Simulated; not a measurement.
Theory: DFT PBE, scalar-relativistic, plane waves, PAW. All cells share a 420 eV cutoff and Γ-centred k meshes spaced at most about 0.3 Å⁻¹ (about 0.25 or finer for metals, 2π included). No spin polarisation.

Temperature and zero-point effects are left out.

Two relaxed structures of CaInC4N4:

1.

```
CELL_PARAMETERS angstrom
8.24016 0.00000 0.00000
0.00000 8.24016 0.00000
0.00000 0.00000 3.82595
ATOMIC_POSITIONS crystal
Ca 0.00000 0.00000 0.00000
In 0.50000 0.50000 0.00000
C 0.21380 0.78620 0.00000
C 0.78620 0.21380 0.00000
C 0.21380 0.21380 0.00000
C 0.78620 0.78620 0.00000
N 0.31420 0.68580 0.00000
N 0.68580 0.31420 0.00000
N 0.31420 0.31420 0.00000
N 0.68580 0.68580 0.00000
```

2.

```
CELL_PARAMETERS angstrom
6.65367 0.00000 0.00000
0.00000 6.65367 0.00000
0.00000 0.00000 6.65367
ATOMIC_POSITIONS crystal
Ca 0.00000 0.00000 0.00000
In 0.50000 0.50000 0.50000
C 0.21626 0.21626 0.21626
C 0.21626 0.78374 0.78374
C 0.78374 0.21626 0.78374
C 0.78374 0.78374 0.21626
N 0.31864 0.31864 0.31864
N 0.31864 0.68136 0.68136
N 0.68136 0.31864 0.68136
N 0.68136 0.68136 0.31864
```

Question: Which form is favoured at zero pressure, and by what margin per atom?

Answer: Cell 1 is lower, by 9 meV/atom. Cell 1 has space group P4/mmm (No. 123), 26.0 Å³/atom and no gap on its mesh; cell 2 has space group P-43m (No. 215), 29.5 Å³/atom and no gap. The denser one is the lower, and pressure would at first widen the difference. Even the lower one lies +0.39 eV/atom against the reference forms of the elements (uncorrected), so neither is stable at this level. In cell 1, Ca is surrounded by 4 C at 2.49 Å; around In lie 4 N at 2.17 Å; C is surrounded by 1 N at 1.17 Å and 1 Ca at 2.49 Å; around N lie 1 C at 1.17 Å and 1 In at 2.17 Å. In cell 2, Ca is surrounded by 4 C at 2.49 Å; around In lie 4 N at 2.09 Å; C is surrounded by 1 N at 1.18 Å and 1 Ca at 2.49 Å; around N lie 1 C at 1.18 Å and 1 In at 2.09 Å. Both come from invented guesses. The lowest form computed isn't among them: it has space group P-43m (No. 215), 28.4 Å³/atom and lies 157 meV/atom below the best shown.

The k mesh leaves some 4 meV/atom of noise in the energy of each metallic cell. In P4/mmm, P-43m an odd number of electrons in the primitive cell allows no gap without spin; a larger cell or a magnetic state could open one. A magnetic state wasn't ruled out in cells without spin, among them P4/mmm, P-43m. Cells relaxed within their symmetry can be saddle points. Some candidate types were left out of the draw beforehand, so a known form may be missing.
